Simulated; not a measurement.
# LiCd in the Bh ordering: electron–phonon coupling and resistivity

Wanted: the electron–phonon coupling λ, α²F(ω) and the phonon-limited resistivity of LiCd in the Bh ordering, on meshes from cheap to dear.

Calculated with an electronic-structure code; DFT PBE, scalar-relativistic, plane waves, PAW.

The structure was built from a prototype and need not be the compound's stable phase.

## Step 1: Starting point

Symmetry: P-6m2, No. 187, hexagonal system. The conventional cell has a = 3.118 Å, b = 3.118 Å, c = 5.092 Å, α = 90.00°, β = 90.00°, γ = 120.00°. Nearest to Cd lie 6 Cd at 3.12 Å and 6 Li at 3.12 Å. Li has 6 Li at 3.12 Å and 6 Cd at 3.12 Å nearest. Farther neighbours are not listed.

## Step 2: Relaxing cell and atoms

The structure is brought to rest under this functional.

Input file input.yaml:

```yaml
crystal:
  lattice:
    - [3.11792, 0.0, 0.0]
    - [-1.55896, 2.7002, 0.0]
    - [0.0, 0.0, 5.09157]
  atoms:
    - { symbol: Cd, position: [0.33333333, 0.66666667, 0.25] }
    - { symbol: Li, position: [0.66666667, 0.33333333, 0.75] }
kpoints:
  mp_grid: { grid: [12, 12, 6] }
hamiltonian:
  xc: pbe
scf:
  occupations: { method: gaussian, width: 0.1 }
output:
  forces: true
  stress: true
  eigenvalues: true
  write_density: true
  write_potential: true
  elf: true
  volumetric_format: npy
relax:
  adjacent_minimum: "off"
  f_tol: 0.005
  max_steps: 80
  cell: { stress_tol: 0.05 }
```

Command:

```bash
$ dft run input.yaml --threads 4 --pin off --max-ram 8192MiB --backend cpu --events-out ev --progress --plain --runs-dir out
```

Numbers of over 12 decimals in the logs are rounded to 6 here.

The program printed:

```text
Engine: dft, aarch64-unknown-linux-gnu
Pseudopotentials: kind: paw
Pseudopotential: Cd, paw, valence charge 20, recommended cutoff 420 eV (normal), Cd.paw
Pseudopotential: Li, paw, valence charge 3, recommended cutoff 420 eV (normal), Li.paw
Functional definition: PBE
  parameter kappa = 0.804
  parameter beta = 0.066725
  exchange = pbe_x(kappa = kappa, mu = beta*pi^2/3)
  correlation = pbe_c(beta = beta)
Crystal: 2 atoms, lattice volume = 42.866 Å³
Basis set: ecut = 420 eV, 833 PW (Γ), exchange–correlation on 48×48×72 points (8 copies of the dense FFT grid, shifted against one another)
Bands: 16, of which v1, the nominal top of the filled ones, is band 12 counted from 1 (11 counted from 0)
Symmetry: 12 space group operations
Space group: P-6m2 (ITA 187), of the structure as read, at distance tolerance 3.5e-5 Å
k-points: 76 of 864 (time reversal used)
Non-local potential: Cd, projectors of the file, l = 0: 3, l = 1: 2, l = 2: 2, l = 3: 1
Non-local potential: Li, projectors of the file, l = 0: 3, l = 1: 2, l = 2: 1
PAW form: soft (Blöchl's): semilocal exchange-correlation on the pseudo side does not see the compensation charge
PAW one-centre angular grid: Cd, 590 points (default); XC on 64 Gauss nodes
PAW one-centre angular grid: Li, 110 points (default); XC on 64 Gauss nodes
Initial density: superposition of atomic densities (neutral atoms: chi_scale 0, normalization atom), corrected by the library's trained network
Initial wavefunctions: pseudopotential atomic-orbital guess
Functional: x = pbe(κ = 0.804, μ = 0.219515), c = pbe(β = 0.066725)
SCF iter   1: F=—  HF=-8459.446479 eV  |F-HF|=—  |Δ(HF+E_count)|=         —  Δρ=1.02e-3  dr2=4.49e-4  ethr=1.77e-3  ⟨swp⟩=5.5  Hψ=5547  notcnv=0
preconditioner: auto → none  [metal: Δε(μ)=0.085 eV  Ē_g=12.749 eV  σ=0.100 eV  W_gap=0.39  n_scr=8 (ndim 8)  ℏωp=20.4 eV  f_vac=0.000  D(μ)=0.88/eV (n_scr^D=2)  sad-step TF]
SCF iter   2: F=—  HF=-8459.446798 eV  |F-HF|=—  |Δ(HF+E_count)|=   3.19e-4  Δρ=4.76e-4  dr2=1.49e-4  ethr=1.95e-6  ⟨swp⟩=2.1  Hψ=2290  notcnv=0
SCF iter   3: F=—  HF=-8459.446824 eV  |F-HF|=—  |Δ(HF+E_count)|=   2.55e-5  Δρ=2.87e-4  dr2=7.50e-5  ethr=6.48e-7  ⟨swp⟩=2.4  Hψ=1551  notcnv=0
SCF iter   4: F=—  HF=-8459.446805 eV  |F-HF|=—  |Δ(HF+E_count)|=   1.83e-5  Δρ=5.70e-5  dr2=1.27e-6  ethr=3.26e-7  ⟨swp⟩=2.1  Hψ=1617  notcnv=0
SCF iter   5: F=—  HF=-8459.446806 eV  |F-HF|=—  |Δ(HF+E_count)|=   9.19e-7  Δρ=1.73e-5  dr2=1.65e-7  ethr=5.54e-9  ⟨swp⟩=2.0  Hψ=1838  notcnv=0
SCF iter   6: F=-8459.446806 eV  HF=-8459.446806 eV  |F-HF|=1.95e-10  |Δ(HF+E_count)|=   3.58e-8  Δρ=1.34e-6  dr2=7.43e-10  ethr=4.35e-10  ⟨swp⟩=8.0  Hψ=6191  notcnv=0
SCF 1 converged in 6 iterations: F = -8459.446806 eV  dr2 = 7.43e-10
  greatest PAW one-centre occupation: 1.000 electrons in one spin orbital (limit 2), on the Cd atom at site 0 (counted from 0), in its partial waves of l = 0
relax step   1: F+E_penalty+E_count = -8459.44680608 eV  Δ(F+E_penalty+E_count) = +0.000e0 eV  max|allowed force component| = 4.857e-17 eV/Å  Δτ_max = 0.0000 Å  P = -1.742 GPa  Ω = 42.866 Å³  (6 SCF iters, dr2 threshold 1.00e-7 eV, accepted)
Crystal: 2 atoms, lattice volume = 40.310 Å³
Basis set: ecut = 420 eV, 773 PW (Γ), exchange–correlation on 48×48×72 points (8 copies of the dense FFT grid, shifted against one another)
Initial density: handed on by an earlier stage of this run
Initial wavefunctions: those handed on with the density
iter 1 solved again at ethr=6.32e-5 eV; its pass at ethr=3.10e-3 eV (dr2=1.45e-2 eV) is discarded
SCF iter   1: F=—  HF=-8459.484115 eV  |F-HF|=—  |Δ(HF+E_count)|=         —  Δρ=3.38e-3  dr2=1.50e-2  ethr=6.32e-5  ⟨swp⟩=1.0  Hψ=7678  notcnv=0
preconditioner: auto → none  [insulator: Δε(μ)=0.117 eV  Ē_g=12.923 eV  σ=0.100 eV  W_gap=0.56  n_scr=8 (ndim 8)  ℏωp=21.1 eV  f_vac=0.000  D(μ)=0.93/eV (n_scr^D=2)  ε∞_Penn≈3.7]
SCF iter   2: F=—  HF=-8459.479937 eV  |F-HF|=—  |Δ(HF+E_count)|=   4.18e-3  Δρ=2.31e-3  dr2=2.16e-3  ethr=6.32e-5  ⟨swp⟩=2.0  Hψ=2043  notcnv=0
SCF iter   3: F=—  HF=-8459.479219 eV  |F-HF|=—  |Δ(HF+E_count)|=   7.19e-4  Δρ=3.94e-4  dr2=5.78e-5  ethr=9.41e-6  ⟨swp⟩=2.2  Hψ=2155  notcnv=0
SCF iter   4: F=—  HF=-8459.479207 eV  |F-HF|=—  |Δ(HF+E_count)|=   1.16e-5  Δρ=1.39e-4  dr2=5.24e-6  ethr=2.51e-7  ⟨swp⟩=1.6  Hψ=1274  notcnv=0
SCF iter   5: F=-8459.479206 eV  HF=-8459.479206 eV  |F-HF|=2.47e-8  |Δ(HF+E_count)|=   1.42e-6  Δρ=1.79e-5  dr2=7.34e-8  ethr=8.70e-10  ⟨swp⟩=7.2  Hψ=8939  notcnv=0
SCF 2 converged in 5 iterations: F = -8459.479206 eV  dr2 = 7.34e-8
relax step   2: F+E_penalty+E_count = -8459.47920577 eV  Δ(F+E_penalty+E_count) = -3.240e-2 eV  max|allowed force component| = 2.356e-17 eV/Å  Δτ_max = 0.0000 Å  P = -0.317 GPa  Ω = 40.310 Å³  energy of the carried Pulay correction = +5.472e-4 eV  (5 SCF iters, dr2 threshold 2.00e-7 eV, accepted)
Crystal: 2 atoms, lattice volume = 39.707 Å³
Basis set: ecut = 420 eV, 759 PW (Γ), exchange–correlation on 48×48×72 points (8 copies of the dense FFT grid, shifted against one another)
iter 1 solved again at ethr=4.56e-6 eV; its pass at ethr=3.10e-3 eV (dr2=1.05e-3 eV) is discarded
SCF iter   1: F=—  HF=-8459.481018 eV  |F-HF|=—  |Δ(HF+E_count)|=         —  Δρ=8.94e-4  dr2=1.03e-3  ethr=4.56e-6  ⟨swp⟩=1.7  Hψ=7885  notcnv=0
preconditioner: auto → none  [metal: Δε(μ)=0.016 eV  Ē_g=13.088 eV  σ=0.100 eV  W_gap=0.09  n_scr=8 (ndim 8)  ℏωp=21.2 eV  f_vac=0.000  D(μ)=0.93/eV (n_scr^D=2)]
SCF iter   2: F=—  HF=-8459.480727 eV  |F-HF|=—  |Δ(HF+E_count)|=   2.91e-4  Δρ=6.01e-4  dr2=1.35e-4  ethr=4.46e-6  ⟨swp⟩=2.0  Hψ=1682  notcnv=0
SCF iter   3: F=—  HF=-8459.480681 eV  |F-HF|=—  |Δ(HF+E_count)|=   4.66e-5  Δρ=1.13e-4  dr2=4.99e-6  ethr=5.85e-7  ⟨swp⟩=2.0  Hψ=1689  notcnv=0
SCF iter   4: F=—  HF=-8459.480679 eV  |F-HF|=—  |Δ(HF+E_count)|=   1.60e-6  Δρ=3.96e-5  dr2=4.33e-7  ethr=2.17e-8  ⟨swp⟩=1.7  Hψ=1277  notcnv=0
SCF iter   5: F=-8459.480679 eV  HF=-8459.480679 eV  |F-HF|=2.94e-9  |Δ(HF+E_count)|=   5.78e-8  Δρ=5.42e-6  dr2=6.71e-9  ethr=8.70e-10  ⟨swp⟩=8.3  Hψ=8305  notcnv=0
SCF 3 converged in 5 iterations: F = -8459.480679 eV  dr2 = 6.71e-9
relax step   3: F+E_penalty+E_count = -8459.48067885 eV  Δ(F+E_penalty+E_count) = -1.473e-3 eV  max|allowed force component| = 8.327e-17 eV/Å  Δτ_max = 0.0000 Å  P = +0.124 GPa  Ω = 39.707 Å³  energy of the carried Pulay correction = +6.826e-4 eV  (5 SCF iters, dr2 threshold 2.00e-7 eV, accepted)
[...]
relax step   4: F+E_penalty+E_count = -8459.48071389 eV  Δ(F+E_penalty+E_count) = -3.503e-5 eV  max|allowed force component| = 5.320e-17 eV/Å  Δτ_max = 0.0000 Å  P = +0.020 GPa  Ω = 39.856 Å³  energy of the carried Pulay correction = +6.505e-4 eV  (4 SCF iters, dr2 threshold 4.22e-8 eV, accepted)
Basis set: ecut = 420 eV, 759 PW (Γ), exchange–correlation on 48×48×64 points (8 copies of the dense FFT grid, shifted against one another)
Initial wavefunctions: pseudopotential atomic-orbital guess (no wavefunctions were taken with the density)
iter 1 solved again at ethr=1.43e-8 eV; its pass at ethr=3.10e-3 eV (dr2=3.28e-6 eV) is discarded
SCF iter   1: F=—  HF=-8459.480045 eV  |F-HF|=—  |Δ(HF+E_count)|=         —  Δρ=1.63e-4  dr2=1.65e-6  ethr=1.43e-8  ⟨swp⟩=3.1  Hψ=8680  notcnv=0
preconditioner: auto → none  [metal: Δε(μ)=0.053 eV  Ē_g=13.099 eV  σ=0.100 eV  W_gap=0.28  n_scr=8 (ndim 8)  ℏωp=21.2 eV  f_vac=0.000  D(μ)=0.91/eV (n_scr^D=2)]
SCF iter   2: F=—  HF=-8459.480055 eV  |F-HF|=—  |Δ(HF+E_count)|=   1.03e-5  Δρ=7.56e-5  dr2=4.76e-7  ethr=7.16e-9  ⟨swp⟩=2.0  Hψ=2015  notcnv=0
SCF iter   3: F=—  HF=-8459.480056 eV  |F-HF|=—  |Δ(HF+E_count)|=   6.07e-7  Δρ=2.78e-5  dr2=1.86e-7  ethr=2.07e-9  ⟨swp⟩=2.0  Hψ=1713  notcnv=0
SCF iter   4: F=—  HF=-8459.480056 eV  |F-HF|=—  |Δ(HF+E_count)|=   1.73e-8  Δρ=4.65e-6  dr2=2.54e-9  ethr=8.10e-10  ⟨swp⟩=2.3  Hψ=2008  notcnv=0
SCF iter   5: F=—  HF=-8459.480056 eV  |F-HF|=—  |Δ(HF+E_count)|=   3.36e-9  Δρ=1.47e-6  dr2=2.14e-10  ethr=1.10e-11  ⟨swp⟩=2.8  Hψ=2023  notcnv=0
SCF iter   6: F=-8459.480056 eV  HF=-8459.480056 eV  |F-HF|=3.64e-12  |Δ(HF+E_count)|=  4.67e-10  Δρ=1.05e-7  dr2=1.92e-12  ethr=1.00e-12  ⟨swp⟩=3.2  Hψ=4972  notcnv=0
SCF 5 converged in 6 iterations: F = -8459.480056 eV  dr2 = 1.92e-12
relax step   5: F+E_penalty+E_count = -8459.48005602 eV  Δ(F+E_penalty+E_count) = +6.579e-4 eV  max|allowed force component| = 5.320e-17 eV/Å  Δτ_max = 0.0000 Å  P = +0.019 GPa  Ω = 39.856 Å³  stress off target by 2.69e-2 GPa  SCF on the basis re-selected at this cell (its energy is not comparable with the rows above)  (6 SCF iters)
basis re-selected at this cell: Δ(F+E_penalty+E_count) = +6.579e-4 eV, ΔP = -0.001 GPa vs the last step (what re-selecting the basis moved, of the pressure what is left beyond the Pulay correction that the steps carried, after the strain that the cell walked since its last selection, with what the two solves' SCF thresholds leave and, on support functions, any second-order correction that the steps lacked; it is no measure of the basis error at this ecutwfc). The dense FFT grid was sized anew with the basis: this SCF ran on 24×24×32 points, the steps before it on 24×24×36, so part of this shift can come from that change (see relax.cell in the input reference). [rest of the remark cut]
SCF converged after 6 iterations
Free energy (F): -8459.480056 eV
Harris-Foulkes:  -8459.480056 eV  (|F-HF|=3.64e-12)
Internal energy: -8459.475530 eV  (E = F + TS)
E sigma→0 (E₀):  -8459.477793 eV
Entropy (-TS):   -0.004526 eV (-2.263 meV/atom)
Fermi energy:    8.354611 eV
--- Per-component energies (eV) ---
  E_band       = -582.729555
  E_kinetic    = 526.290373
  E_local      = -4070.614852  (includes V_loc(G=0)·N_el)
  E_nonlocal   = -1.662871
  E_hartree    = 1874.636600
  E_xc         = -187.632101
  E_vxc        = -235.698407  (∫ρ·V_xc dr)
  E_paw        = -4102.630787  (= ΣΔE_a)
  E_vpaw       = -550.317014  (= ΣTr[D̂ρ^β])
  E_aug_tail   = 0.000022  (compensation charges beyond the density's cutoff)
  E_ewald      = -2497.861915
  E_smearing   = -0.004526  (= −TS)
  E_closure    = 0.000000  (closes the sum)
  Σ components = -8459.480056   (vs F -8459.480056, Δ=0.00e0)
--- Forces (eV/Å), atoms counted from 1 ---
  atom   1  Cd     0.00000000    -0.00000000     0.00000000
  atom   2  Li    -0.00000000     0.00000000    -0.00000000
  max |Σ_I F_I| component: 6.01e-17 eV/Å
--- Stress (GPa, compression-positive) ---
        0.015571      -0.000000       0.000000
        0.000000       0.015571       0.000000
        0.000000       0.000000       0.026891
  P = ⅓ Tr σ = 0.0193 GPa (0.193 kbar)
--- Band table (eV; the first three rows and the last of 76) ---
  k-point 0: bands = [... 8 lower, 0.0620, 0.0620, 1.4906, 7.6101, 10.8032, 20.4559, 20.4559, 22.1705]
  k-point 1: bands = [... 8 lower, 0.0608, 0.0608, 1.6028, 6.8119, 11.9834, 20.5792, 20.5792, 21.9197]
  k-point 2: bands = [... 8 lower, 0.0582, 0.0582, 1.8736, 5.7120, 14.2891, 19.9380, 20.8459, 20.8459]
  k-point 75: bands = [... 8 lower, -0.2114, -0.0392, 9.6286, 9.6638, 9.7801, 10.2926, 11.2348, 14.6929]
--- Relaxed structure (4 steps of the walk, 4 accepted, 1 SCFs on fresh bases) ---
  F+E_penalty+E_count = -8459.48005602 eV   max|allowed force component| = 5.320e-17 eV/Å   (the final SCF, on the basis selected at the relaxed cell)
  cell:  # Å, volume = 39.8563 Å³
    - [3.105426, 0.0, 0]
    - [-1.552713, 2.689378, -3.3336013202385956e-18]
    - [0, -6.285931038276945e-18, 4.772263]
  atoms:
    - { symbol: Cd, position: [0.333333, 0.666667, 0.25] }
    - { symbol: Li, position: [0.666667, 0.333333, 0.75] }
```

Elapsed: 5.9 s, on 4 threads of Arm Neoverse V2, shared host; peak memory 0.39 GiB.

Relaxation path:

```tsv
step	energy less that of the first step (eV)	largest force component (eV/Å)	pressure (GPa)	volume (Å³)
1	0.0000	0.0000	-1.74	42.87
2	-0.0324	0.0000	-0.32	40.31
3	-0.0339	0.0000	0.12	39.71
4	-0.0339	0.0000	0.02	39.86
5*	-0.0333	0.0000	0.02	39.86
```

Relaxation steps marked * repeat the geometry before them on a plane-wave basis chosen anew for their cell, so energy and pressure can jump there.

The run keeps the 12 symmetry operations that it works with, so distortions that break them were not tested.

```tsv
conventional cell, symmetrised	before	after	change
a (Å)	3.118	3.105	-0.4 %
b (Å)	3.118	3.105	-0.4 %
c (Å)	5.092	4.772	-6.3 %
volume (Å³/atom)	21.43	19.93	-7.0 %
```

Final coordinates:

```cif
data_structure
_symmetry_space_group_name_H-M 'P 1'
_symmetry_Int_Tables_number 1
_cell_length_a 3.1054
_cell_length_b 3.1054
_cell_length_c 4.7723
_cell_angle_alpha 90.000
_cell_angle_beta 90.000
_cell_angle_gamma 120.000
_cell_volume 39.86
loop_
_atom_site_label
_atom_site_type_symbol
_atom_site_fract_x
_atom_site_fract_y
_atom_site_fract_z
_atom_site_occupancy
Cd1 Cd 0.33333 0.66667 0.25000 1
Li2 Li 0.66667 0.33333 0.75000 1
```

Numbers from this step:

* pressure: 0.01934 GPa
* volume per atom: 19.93 Å³
* metallic on mesh: yes
* gap on the k-mesh: 0 eV

ELF in the ac plane at fractional y = 0.333, with atoms of Li within 0.2 Å of it. It is the smooth field of the valence electrons, not physical close to the nuclei.

Values in units of 1e-1, 21 rows by 16 columns, each cell a mean:
```
 3.5  3.5  3.5  3.5  3.5  3.5  3.3  2.7  1.8  1.1  0.9  0.8  1.0  1.6  2.4  3.2
 3.2  3.8  4.0  4.0  3.9  3.5  2.4  1.2  0.5  0.3  0.4  0.5  0.4  0.4  0.8  2.0
 2.1  3.4  4.0  4.0  3.7  2.6  1.1  0.3  0.4  2.1  4.0  4.3  2.8  0.7  0.2  0.7
 1.1  2.8  3.7  3.8  3.2  1.7  0.5  0.2  2.3  7.0  9.0  9.2  8.1  3.7  0.4  0.3
 0.8  2.4  3.5  3.6  2.9  1.2  0.4  0.2  4.6  9.4  9.8  9.9  9.9  6.7  0.9  0.2
 0.8  2.5  3.5  3.6  3.0  1.3  0.4  0.2  4.0  9.3  9.8  9.9 10.0  6.1  0.7  0.3
 1.4  3.0  3.8  3.9  3.3  2.0  0.6  0.2  1.2  5.3  8.3  8.7  6.6  2.2  0.3  0.3
 2.6  3.7  4.1  4.1  3.8  3.1  1.6  0.5  0.2  0.5  1.4  1.6  0.7  0.2  0.4  1.1
 3.5  3.8  3.8  3.8  3.8  3.6  2.9  1.8  0.9  0.5  0.3  0.3  0.4  0.7  1.4  2.6
 3.4  3.3  3.2  3.2  3.3  3.3  3.3  3.0  2.4  1.9  1.6  1.5  1.7  2.2  2.9  3.3
 2.8  2.7  2.6  2.6  2.6  2.8  3.0  3.1  3.1  3.1  2.9  2.9  3.0  3.1  3.1  3.0
 2.3  2.2  2.1  2.1  2.2  2.3  2.5  2.7  2.9  3.1  3.2  3.3  3.2  3.0  2.8  2.6
 2.0  2.0  2.1  2.1  2.1  2.1  2.1  2.3  2.6  2.9  3.1  3.2  3.0  2.7  2.4  2.2
 2.0  2.3  2.5  2.5  2.4  2.2  2.0  2.1  2.3  2.7  2.9  2.9  2.7  2.5  2.1  1.9
 2.2  2.6  2.9  2.9  2.7  2.4  2.1  2.0  2.2  2.5  2.7  2.8  2.6  2.3  2.0  1.9
 2.2  2.7  3.0  3.0  2.8  2.4  2.1  2.0  2.2  2.5  2.7  2.8  2.6  2.3  2.0  1.9
 2.1  2.5  2.7  2.8  2.6  2.3  2.0  2.0  2.2  2.5  2.8  2.8  2.6  2.3  2.0  1.9
 2.0  2.2  2.3  2.4  2.3  2.1  2.0  2.2  2.4  2.7  3.0  3.0  2.8  2.5  2.2  2.0
 2.1  2.0  2.1  2.1  2.1  2.1  2.2  2.5  2.7  3.0  3.2  3.2  3.1  2.8  2.6  2.3
 2.5  2.3  2.2  2.2  2.3  2.4  2.6  2.9  3.0  3.2  3.3  3.3  3.2  3.1  2.9  2.7
 3.0  2.9  2.8  2.8  2.8  3.0  3.1  3.2  3.1  2.9  2.7  2.6  2.8  3.1  3.2  3.2
```
Columns run along a (3.1 Å), rows up along c (4.8 Å). Atoms in or near the plane, at fractional coordinates: Li at (0.67, 0.75).

Valence density in the ac plane at fractional y = 0.333, with atoms of Li within 0.2 Å of it. It is the smooth field of the valence electrons, not physical close to the nuclei.

Ten steps, logarithmic in the rise over the least value, from '_' (0.0 e/Å³) to '@' (8.6 e/Å³):
```
________________________________
________________________________
__________________..::::..______
________________::++**##++--____
________________==##@@@@%%++..__
______________..++%%@@@@%%**::__
________________==##@@@@%%++..__
________________::++**##++--____
__________________..::::..______
________________________________
________________________________
..............__________________
..................__________....
::::::::::::..........__........
::--------::::................::
--========----::............::::
--==++++++==--::............::::
--==++++++==--::::..........::--
--==++++++==--::............::::
--========----::............::::
::--------::::................::
::::::::::::..........__........
..................__________....
..............__________________
```
Columns run along a (3.1 Å), rows up along c (4.8 Å). Atoms in or near the plane, at fractional coordinates: Li at (0.67, 0.75).

Electrostatic potential energy in the ac plane at fractional y = 0.333, with atoms of Li within 0.2 Å of it. With pseudopotentials it is smooth inside the atoms' cores, unlike the true potential.

Ten even steps from '0' (-19 eV) to '9' (10 eV):
```
9999999999889999
9999999988778899
9999999875445789
9999998752001478
9999998630000158
9999998620000158
9999998630000158
9999998752001478
9999999875445789
9999999988778899
9999999999889999
9999999999999999
9999999999999999
9888889999999999
8766778999999998
7655567899999998
6544457899999988
6433457899999987
6544457899999988
7655567899999998
8766778999999998
9888889999999999
9999999999999999
9999999999999999
```
Columns run along a (3.1 Å; values clipped at the 3rd and 97th percentile), rows up along c (4.8 Å). Atoms in or near the plane, at fractional coordinates: Li at (0.67, 0.75).

The largest force is now zero by symmetry and the largest stress component 0.027 GPa.

## Step 3: Relaxing tightly for phonons

No force is left; the cell is relaxed once more with another smearing and tight thresholds.

Input file input.yaml:

```yaml
crystal:
  lattice:
    - [3.1054261927, 0.0, 0.0]
    - [-1.5527130964, 2.6893779725, 0.0]
    - [0.0, 0.0, 4.7722625604]
  atoms:
    - { symbol: Cd, position: [0.3333333333, 0.6666666667, 0.25] }
    - { symbol: Li, position: [0.6666666667, 0.3333333333, 0.75] }
kpoints:
  mp_grid: { grid: [12, 12, 6] }
hamiltonian:
  xc: pbe
scf:
  occupations: { method: methfessel_paxton, width: 0.2 }
output:
  forces: true
  stress: true
  eigenvalues: true
relax:
  adjacent_minimum: "off"
  f_tol: 0.001
  max_steps: 60
  cell: { stress_tol: 0.01 }
```

The program printed:

```text
[the first part of the log is left out]
  E_hartree    = 1874.313748
  E_xc         = -187.630025
  E_vxc        = -235.695542  (∫ρ·V_xc dr)
  E_paw        = -4102.631188  (= ΣΔE_a)
  E_vpaw       = -550.317827  (= ΣTr[D̂ρ^β])
  E_aug_tail   = 0.000022  (compensation charges beyond the density's cutoff)
  E_ewald      = -2498.145148
  E_smearing   = -0.001309  (= −TS)
  E_closure    = 0.000000  (closes the sum)
  Σ components = -8459.478003   (vs F -8459.478003, Δ=0.00e0)
[...]
--- Stress (GPa, compression-positive) ---
        0.008462      -0.000000       0.000000
       -0.000000       0.008462       0.000000
        0.000000       0.000000      -0.009768
  P = ⅓ Tr σ = 0.0024 GPa (0.024 kbar)
--- Band table (eV; the first three rows and the last of 76) ---
[...]
--- Relaxed structure (2 steps of the walk, 2 accepted, 1 SCFs on fresh bases) ---
[...]
cell:  # Å, volume = 39.8631 Å³
    - [3.106228, 2.887497235129732e-11, 0.0]
    - [-1.553114, 2.690072, 0.0]
    - [0.0, 0.0, 4.770610]
  atoms:
    - { symbol: Cd, position: [0.333333, 0.666667, 0.25] }
    - { symbol: Li, position: [0.666667, 0.333333, 0.75] }
```

Elapsed: 3.1 s, on 4 threads; peak memory 0.37 GiB.

Little changed from the start: no atom moved by 0.005 Å and no cell edge by 0.1 %.

Numbers from this step:

| Quantity | Value |
| --- | --- |
| pressure | 0.002386 GPa |

The largest force is now zero by symmetry and the largest stress component 0.0098 GPa, small enough for phonons.

(Part 1 of 4 ends here.)

[Logs are printed without paths, hosts, clocks, repeated set-up lines and the standing remarks that a program may print on its own settings, such as how far it seeks lower states.]

[Hosts, paths, dates, database ids (printed as entryN), source tags and the programs' standing remarks are cut or masked in the printed files.]
